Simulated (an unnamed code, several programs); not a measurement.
AgF built on the NiAs prototype, relaxed with r2SCAN in the unnamed code (plane waves, PAW): space group P6_3/mmc (No. 194), hexagonal; a = 3.161 Å, c = 6.632 Å in the conventional setting, 14.35 Å³ an atom. Ag is surrounded by 6 F at 2.47 Å; F is surrounded by 6 Ag at 2.47 Å. The cell was then scaled with its shape and fractional coordinates held, which makes it stiffer than a relaxed compression. (Calculated; spin-unpolarised; the phase may be known or hypothetical.)

| V (Å³/atom) | E (meV/atom) |
| --- | --- |
| 13.489 | 15.03 |
| 13.920 | 3.49 |
| 14.350 | 0.00 |
| 15.211 | 11.79 |

(1) Pass a cubic E = c₀ + c₁u + c₂u² + c₃u³, with u = V − 14.242 Å³, through these points.

(2) Where is the minimum, and what bulk modulus follows?

(3) Predict the energy and the pressure at the withheld volume, 14.781 Å³.

Answers

(1) c₀ = 0.20, c₁ = -3.829, c₂ = 18.988, c₃ = -2.7743 (meV and Å³).

(2) dE/du = 0 at u = +0.103, so V₀ = 14.35 Å³. B = V₀ d²E/dV² = 14.35 × (2c₂ + 6c₃u) = 14.35 × 36.259 = 520 meV/Å³, and 1 meV/Å³ is 0.16022 GPa: 83 GPa. A third-order Birch-Murnaghan fit to all five points gives 14.35 Å³ and 82 GPa.

(3) With u = +0.539: E ≈ 3.22 meV and P = −dE/dV ≈ -2.28 GPa. The run gives 3.14 meV and, from its stress, -2.26 GPa.

Time and hardware: 5 of the runs behind this (r2SCAN single point; inputs of 4 atoms) took 3.4 to 4.7 s of wall time each (median 3.6 s), on 2 threads of Arm Neoverse V1. Launch command: `dft run input.yaml --threads 2 --pin off --max-ram 2764MiB --backend cpu --events-out ev --progress --plain --runs-dir out`. The hosts were shared, and the unnamed code was a development build.
